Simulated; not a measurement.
Input and command of a plane-wave DFT calculation:

```yaml
crystal:
  lattice:
    - [4.6331444527, 0.0, 0.0]
    - [-2.3165722263, 4.0124207954, 0.0]
    - [0.0, 0.0, 8.9015496485]
  atoms:
    - { symbol: Li, position: [0.3333333333, 0.6666666667, 0.5889648282] }
    - { symbol: Li, position: [0.6666666667, 0.3333333333, 0.0889648282] }
    - { symbol: Li, position: [0.3333333333, 0.6666666667, 0.9110351718] }
    - { symbol: Li, position: [0.6666666667, 0.3333333333, 0.4110351718] }
    - { symbol: Al, position: [0.3333333333, 0.6666666667, 0.25] }
    - { symbol: Al, position: [0.6666666667, 0.3333333333, 0.75] }
    - { symbol: Bi, position: [0.0, 0.0, 0.0] }
    - { symbol: Bi, position: [0.0, 0.0, 0.5] }
basis:
  ecutwfc: 420
kpoints:
  mp_grid: { grid: [12, 12, 4] }
hamiltonian:
  xc: pbe
scf:
  occupations: { method: gaussian, width: 0.1 }
output:
  forces: true
  stress: true
  eigenvalues: true
relax:
  adjacent_minimum: "off"
  f_tol: 0.01
  max_steps: 80
  cell: { stress_tol: 0.05 }
```

```bash
dft run input.yaml --threads 1 --pin off --max-ram 2560MiB --backend cpu --events-out ev --progress --plain --runs-dir out
```

Processor: Intel(R) Xeon(R) Platinum 8488C (Sapphire Rapids), 1 thread, on a host shared with other jobs.

Task: How long does it run, and how much memory does it take?

Result: About 75 s on 1 thread of Intel(R) Xeon(R) Platinum 8488C (Sapphire Rapids), on a shared host, peak memory 0.58 GiB. It solves 32 bands at 57 k points (the mesh reduced by symmetry) with about 3227 plane waves (on the last cell), in 28 SCF iterations over 5 ionic steps.
